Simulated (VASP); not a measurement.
# C₂F₂: excited state by fixed occupations

C₂F₂, molecule in box, 4 atoms in the cell. LDA, excited states by fixed occupations; PAW potentials F, C (LDA set).

Electron moved: highest filled to lowest empty level; Vacuum (Å): 12.

## Input

INCAR.step1:
```
ALGO = Normal
EDIFF = 1E-6
ENCUT = 650
GGA = CA
ISMEAR = 0
ISPIN = 2
ISYM = 0
LASPH = T
LCHARG = F
LMAXMIX = 4
LORBIT = 11
LREAL = F
LWAVE = T
MAGMOM = 4*0
NBANDS = 19
NELM = 200
NUPDOWN = 0
PREC = Accurate
SIGMA = 0.01
VOSKOWN = 1
```

INCAR.step2:
```
ALGO = Damped
EDIFF = 1E-6
ENCUT = 650
FERDO = 10*1 1*0 1*1 8*0
FERWE = 11*1 9*0
GGA = CA
ISMEAR = -2
ISPIN = 2
ISTART = 1
ISYM = 0
LASPH = T
LCHARG = F
LDIAG = F
LMAXMIX = 4
LORBIT = 11
LREAL = F
LWAVE = F
MAGMOM = 4*0
NBANDS = 20
NELM = 300
PREC = Accurate
SIGMA = 0.01
TIME = 0.4
VOSKOWN = 1
```

INCAR.step3, as INCAR.step2 but for:
```
- FERDO = 10*1 1*0 1*1 8*0
- FERWE = 11*1 9*0
+ FERDO = 10*1 10*0
+ FERWE = 12*1 8*0
```

KPOINTS:
```
k-points
0
Gamma
  1 1 1
```

POSCAR:
```
CF
1.0
   12.3000000000      0.0000000000      0.0000000000
    0.0000000000     12.5860000000      0.0000000000
    0.0000000000      0.0000000000     16.3160000000
F C
2 2
Direct
    0.4877850500      0.5113696000      0.6138712200
    0.5122149500      0.4886304000      0.3861287800
    0.4961343000      0.5035991800      0.5360570700
    0.5038657000      0.4964008200      0.4639429300
```

Commands (each step's output is kept before the next begins):
```
cat potpaw_LDA.64/F/POTCAR potpaw_LDA.64/C/POTCAR > POTCAR
cp INCAR.step1 INCAR
mpirun -np 4 vasp_gam > vasp.out
cp WAVECAR WAVECAR.0
cp INCAR.step2 INCAR
mpirun -np 4 vasp_gam > vasp.out
cp WAVECAR.0 WAVECAR
cp INCAR.step3 INCAR
mpirun -np 4 vasp_gam > vasp.out
```

## Result

- Vertical excitation (eV): 6.30
- Triplet (eV): 5.97
- Singlet after spin purification (eV): 6.63

Limits: The excited determinant mixes singlet and triplet.

VASP 6.6.1 took 114 s on 4 cores (AMD EPYC 9R45 (Zen 5)), a shared host.
